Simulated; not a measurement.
Theory: DFT PBE, scalar-relativistic, plane waves, PAW. All cells share a 420 eV cutoff and Γ-centred k meshes spaced about 0.3 Å⁻¹ or finer (0.25 for metals, 2π included). No spin polarisation.

These are static total energies at zero pressure.

Compare these two cells of Sr2Pb3WC2, each relaxed at this level.

1.

```cif
data_structure
_symmetry_space_group_name_H-M 'P6/mmm'
_symmetry_Int_Tables_number 191
_cell_length_a 6.4995
_cell_length_b 6.4995
_cell_length_c 5.5592
_cell_angle_alpha 90.000
_cell_angle_beta 90.000
_cell_angle_gamma 120.000
_cell_volume 203.37
loop_
_atom_site_label
_atom_site_type_symbol
_atom_site_symmetry_multiplicity
_atom_site_Wyckoff_symbol
_atom_site_fract_x
_atom_site_fract_y
_atom_site_fract_z
_atom_site_occupancy
Sr1 Sr 2 d 0.33333 0.66667 0.50000 1
Pb1 Pb 3 f 0.50000 0.00000 0.00000 1
W1 W 1 a 0.00000 0.00000 0.00000 1
C1 C 2 e 0.00000 0.00000 0.61835 1
```

2.

```cif
data_structure
_symmetry_space_group_name_H-M 'P-62m'
_symmetry_Int_Tables_number 189
_cell_length_a 6.7434
_cell_length_b 6.7434
_cell_length_c 5.5151
_cell_angle_alpha 90.000
_cell_angle_beta 90.000
_cell_angle_gamma 120.000
_cell_volume 217.19
loop_
_atom_site_label
_atom_site_type_symbol
_atom_site_symmetry_multiplicity
_atom_site_Wyckoff_symbol
_atom_site_fract_x
_atom_site_fract_y
_atom_site_fract_z
_atom_site_occupancy
Sr1 Sr 2 d 0.33333 0.66667 0.50000 1
Pb1 Pb 3 f 0.42918 0.00000 0.00000 1
W1 W 1 a 0.00000 0.00000 0.00000 1
C1 C 2 e 0.00000 0.00000 0.61793 1
```

Question: Which would you expect to be lower, and how large is the difference?

Answer: Cell 2 is lower, by 14 meV/atom. Cell 1 has space group P6/mmm (No. 191), 25.4 Å³/atom and no gap on its mesh; cell 2 has space group P-62m (No. 189), 27.1 Å³/atom and no gap. Cell 1 and cell 2 both hold C–C pairs. The lower one is the more open, so pressure narrows the difference. Even the lower one lies +0.50 eV/atom against the reference forms of the elements (uncorrected), so neither is stable at this level. In cell 1, around Sr lie 6 Pb at 3.35 Å, 3 Sr at 3.75 Å and 6 C at 3.81 Å; Pb is surrounded by 2 W at 3.25 Å, 4 Pb at 3.25 Å, 4 Sr at 3.35 Å and 4 C at 3.88 Å; around W lie 2 C at 2.12 Å and 6 Pb at 3.25 Å; around C lie 1 C at 1.32 Å, 1 W at 2.12 Å, 1 W at 3.44 Å, 6 Sr at 3.81 Å and 6 Pb at 3.88 Å. In cell 2, around Sr lie 6 Pb at 3.41 Å, 3 Sr at 3.89 Å and 6 C at 3.95 Å; Pb is surrounded by 1 W at 2.89 Å and 4 Sr at 3.41 Å; W is surrounded by 2 C at 2.11 Å and 3 Pb at 2.89 Å; C is surrounded by 1 C at 1.30 Å, 1 W at 2.11 Å, 1 W at 3.41 Å, 3 Pb at 3.58 Å and 6 Sr at 3.95 Å. Both come from trial cells of a structure search, whose lowest cell (Pm, 27.1 Å³/atom) lies 0.38 eV/atom below the lower of the two.

For metals, differences of a few meV/atom aren't resolved. Spin–orbit coupling, which can matter for Pb and W, is left out. A magnetic state wasn't ruled out in cells without spin, among them P6/mmm, P-62m. With atoms moved at random, cell 2 (by 0.38 eV/atom) fell into a lower structure. Cell 1 had no clear such test and can be a saddle point. Some structure types and database cells were kept out of the candidates from the start, so a known form may be missing.

Wall-clock times, where recorded: PBE cell relaxation (3 runs, 8 atoms), 59 s to 8.2 min each on one thread; PBE phonon run, 7.6 min on 3 threads. They ran on Intel Xeon 6975P-C (Granite Rapids). Launch command of the longest: `dft run input.yaml --threads 1 --pin off --max-ram 2560MiB --backend cpu --events-out ev --progress --plain --runs-dir out`. Each time covers all that its run computed. The hosts were shared, and the program was a development build.
